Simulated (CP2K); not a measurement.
An input for CP2K 2026.2 (PdAu):

pdau_scf.inp

```
&GLOBAL
  PROJECT pdau_scf
  RUN_TYPE ENERGY_FORCE
  PRINT_LEVEL LOW
&END GLOBAL
&FORCE_EVAL
  METHOD QS
  STRESS_TENSOR ANALYTICAL
  &DFT
    BASIS_SET_FILE_NAME MOLOPT_BASIS
    POTENTIAL_FILE_NAME POTENTIAL_UZH
    &MGRID
      CUTOFF 500
      REL_CUTOFF 60
      NGRIDS 5
    &END MGRID
    &QS
      METHOD GPW
      EPS_DEFAULT 1.0E-10
    &END QS
    &KPOINTS
      SCHEME MONKHORST-PACK 10 10 6
      GAMMA_CENTERED T
      SYMMETRY T
      SYMMETRY_BACKEND SPGLIB
    &END KPOINTS
    &SCF
      SCF_GUESS ATOMIC
      EPS_SCF 1.0E-6
      MAX_SCF 100
      ADDED_MOS 16
      CHOLESKY OFF
      EPS_EIGVAL 1.0E-7
      &DIAGONALIZATION ON
        ALGORITHM STANDARD
      &END DIAGONALIZATION
      &MIXING ON
        METHOD BROYDEN_MIXING
        ALPHA 0.4
        BETA 1.5
        NBUFFER 8
      &END MIXING
      &SMEAR ON
        METHOD FERMI_DIRAC
        ELECTRONIC_TEMPERATURE [K] 580.226
      &END SMEAR
    &END SCF
    &XC
      &XC_FUNCTIONAL PBE
      &END XC_FUNCTIONAL
    &END XC
    &PRINT
      &KPOINTS ON
      &END KPOINTS
      &MULLIKEN ON
      &END MULLIKEN
      &MO ON
        ENERGIES T
        OCCUPATION_NUMBERS T
        &EACH
          QS_SCF 0
        &END EACH
        ADD_LAST NUMERIC
      &END MO
    &END PRINT
  &END DFT
  &SUBSYS
    &CELL
      ABC 3.0511124600 3.0511124599 4.5750164600
      ALPHA_BETA_GAMMA 90.0000000000 90.0000000000 120.0000000015
      PERIODIC XYZ
    &END CELL
    &COORD
      SCALED
      Pd  0.0000000000 0.0000000000 0.5000000000
      Au  0.6666666700 0.3333333300 0.0000000000
    &END COORD
    &KIND Pd
      BASIS_SET TZVP-MOLOPT-PBE-GTH-q18
      POTENTIAL GTH-PBE-q18
    &END KIND
    &KIND Au
      BASIS_SET TZVP-MOLOPT-PBE-GTH-q11
      POTENTIAL GTH-PBE-q11
    &END KIND
    &PRINT
      &ATOMIC_COORDINATES ON
      &END ATOMIC_COORDINATES
      &CELL ON
      &END CELL
    &END PRINT
  &END SUBSYS
  &PRINT
    &FORCES ON
    &END FORCES
    &STRESS_TENSOR ON
    &END STRESS_TENSOR
  &END PRINT
&END FORCE_EVAL
```

Potentials or basis: POTENTIAL_UZH Pd GTH-PBE-q18, Au GTH-PBE-q11; TZVP-MOLOPT-PBE-GTH basis.

Run with:

```console
$ OMP_NUM_THREADS=1 cp2k.psmp -i pdau_scf.inp -o pdau_scf.out
```

Q: What does the program do with it?

A: The run stopped without a result. It printed:

pdau_scf.out:

```text

 CP2K| version string:                                       CP2K version 2026.2
 CP2K| Input file name                                              pdau_scf.inp

 GLOBAL| Force Environment number                                              1
 GLOBAL| Basis set file name                                        MOLOPT_BASIS
 GLOBAL| Potential file name                                       POTENTIAL_UZH
 GLOBAL| MM Potential file name                                     MM_POTENTIAL
 GLOBAL| Coordinate file name                                      __STD_INPUT__
 GLOBAL| Method name                                                        CP2K
[... 36 lines left out ...]
 *******************************************************************************
 *   ___                                                                       *
 *  /   \                                                                      *
 * [ABORT] The specified OLD file <MOLOPT_BASIS> cannot be opened. It does not *
 *  \___/                       exist. Data directory path:                    *
 *    |           <dir>      *
 *  O/|                                                                        *
 * /| |                                                                        *
 * / \                                                   common/cp_files.F:406 *
 *******************************************************************************

 ===== Routine Calling Stack =====

            3 read_qs_kind
            2 create_qs_kind_set
            1 CP2K
```

The PBE single point behind this (2 atoms in its input) lasted 0.21 s of wall time on one thread of Arm Neoverse V1. The host was shared with other jobs.
